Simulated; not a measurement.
# Na2ZnCu4, before and after

The cell of Na2ZnCu4 is invented: random cell by space group and Wyckoff sites (P-6m2, No. 187). Its size is a rough estimate.

start.cif

```cif
data_structure
_symmetry_space_group_name_H-M 'P-6m2'
_symmetry_Int_Tables_number 187
_cell_length_a 3.8221
_cell_length_b 3.8221
_cell_length_c 8.6852
_cell_angle_alpha 90.000
_cell_angle_beta 90.000
_cell_angle_gamma 120.000
_cell_volume 109.88
loop_
_atom_site_label
_atom_site_type_symbol
_atom_site_symmetry_multiplicity
_atom_site_Wyckoff_symbol
_atom_site_fract_x
_atom_site_fract_y
_atom_site_fract_z
_atom_site_occupancy
Na1 Na 2 i 0.66667 0.33333 0.75187 1
Zn1 Zn 1 f 0.66667 0.33333 0.50000 1
Cu1 Cu 2 h 0.33333 0.66667 0.76119 1
Cu2 Cu 2 g 0.00000 0.00000 0.79487 1
```

Computed with DFT PBE, scalar-relativistic, plane waves, PAW. Cutoff 420 eV, Gaussian smearing, Γ-centred meshes. Cell and atoms relax first on a coarse mesh, the cell is then made exact in the group found at 0.06 to 0.08 Å, and last on a converged mesh; the steps can't lower the symmetry of their start. No spin polarisation.

end.cif

```cif
data_structure
_symmetry_space_group_name_H-M 'P6/mmm'
_symmetry_Int_Tables_number 191
_cell_length_a 4.1478
_cell_length_b 4.1478
_cell_length_c 10.1437
_cell_angle_alpha 90.000
_cell_angle_beta 90.000
_cell_angle_gamma 120.000
_cell_volume 151.14
loop_
_atom_site_label
_atom_site_type_symbol
_atom_site_symmetry_multiplicity
_atom_site_Wyckoff_symbol
_atom_site_fract_x
_atom_site_fract_y
_atom_site_fract_z
_atom_site_occupancy
Na1 Na 2 e 0.00000 0.00000 0.81111 1
Zn1 Zn 1 b 0.00000 0.00000 0.50000 1
Cu1 Cu 4 h 0.66667 0.33333 0.62227 1
```

The symmetry goes from P-6m2 (No. 187) to P6/mmm (No. 191). The volume per atom grows by 37.5 %, from 15.7 to 21.6 Å³. The shortest distance goes from 2.19 Å (Na–Zn) to 2.39 Å (Cu–Cu). The end is written in a standard setting, so origin, axes and order of atoms can differ from the start's.

```json
{
  "Volume per atom": "21.59 Å³",
  "Density": "4.02 g/cm³",
  "Formation energy": "+0.14 eV/atom",
  "Gap on the 12×12×4 mesh of the 7-atom cell": "0 eV (a metal)"
}
```

The zero of energy is the elements' standard structures at the same level; no fitted shifts are applied. It can't be a ground state, since the elements alone are lower.

The last run used Gaussian smearing of 0.10 eV. A later test with randomly moved atoms ended 12 meV/atom lower on a coarse mesh, in C2/m at a loose tolerance, which is no clear verdict on its stability.

Cost: 3 of the runs behind this (inputs of 7 atoms; 1 unconverged or failed) lasted 1.9 to 2.9 min of wall time each, on one thread of Arm Neoverse V2. Launch command: `dft run input.yaml --threads 1 --pin off --max-ram 2560MiB --backend cpu --events-out ev --progress --plain --runs-dir out`. The hosts were shared with other jobs. The program was a development build.
